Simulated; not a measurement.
Method: DFT PBE, scalar-relativistic, plane waves, PAW. Settings: cutoff 420 eV, Γ-centred meshes spaced at most about 0.3 Å⁻¹, and about 0.25 Å⁻¹ or finer for metals (2π included), Gaussian smearing. No spin polarisation.

Temperature and zero-point effects are left out.

Question: Order these relaxed structures of BeZn3Te by energy, lowest first, with the energy over the lowest of them.
A.

```
Be Zn Te
1.0
     3.38165    1.95240    5.35679
    -3.38165    1.95240    5.35679
     0.00000   -3.90479    5.35679
Be Zn Te
2 6 2
Cartesian
  0.0000 0.0000 11.0814
  0.0000 0.0000 4.9890
  -1.5775 0.9108 6.2742
  0.0000 -1.8215 6.2742
  1.5775 0.9108 6.2742
  1.5775 -0.9108 9.7962
  -1.5775 -0.9108 9.7962
  0.0000 1.8215 9.7962
  0.0000 0.0000 2.6162
  0.0000 0.0000 13.4542
```

B.

```
Be Zn Te
1.0
     3.98995    0.00000    0.00000
    -0.22244    4.56395    0.00000
    -1.08002   -0.46178   10.98992
Be Zn Te
2 6 2
Cartesian
  0.3794 1.5186 5.1669
  2.3081 2.5836 5.8230
  0.2552 3.7394 4.9629
  2.4322 0.3628 6.0271
  0.3493 2.0728 7.3971
  2.3382 2.0294 3.5928
  2.3857 0.8160 10.4759
  0.3018 3.2861 0.5140
  0.4369 -0.2399 8.9780
  2.2506 4.3420 2.0119
```

C.

```
Be Zn Te
1.0
     3.95307    0.00000    0.00000
     0.00000    3.95307    0.00000
     0.00000    0.00000   11.70013
Be Zn Te
2 6 2
Direct
  0.50000 0.00000 0.49733
  0.00000 0.50000 0.50267
  0.00000 0.00000 0.37328
  0.50000 0.50000 0.62672
  0.00000 0.00000 0.62672
  0.50000 0.50000 0.37328
  0.50000 0.50000 0.00000
  0.00000 0.00000 0.00000
  0.50000 0.00000 0.82012
  0.00000 0.50000 0.17988
```

Answer: B (0 meV/atom), C (48 meV/atom), A (160 meV/atom). Forms: B P-1; C P4/nmm; A R-3m. Counting Be or Zn atoms around Te (for each partner element, those within 1.25 times its shortest distance or 1.15 times the sum of covalent radii, where it is the nearest in units of that sum or under 1.3): B has Te 5; C has Te 8; A has Te 4. Origin: A and C, invented; B, invented, then shaken at random and relaxed again. The lowest form computed isn't among them: it has space group P4/nmm (No. 129), 21.4 Å³/atom and lies 17 meV/atom below the best shown. Even the lowest of the cells shown lies +0.07 eV/atom against the elements.

Spin–orbit coupling, which can matter for Te, is left out. Cells relaxed within their symmetry can be saddle points. Some structure types and database cells were kept out of the candidates from the start, so a known form may be missing.
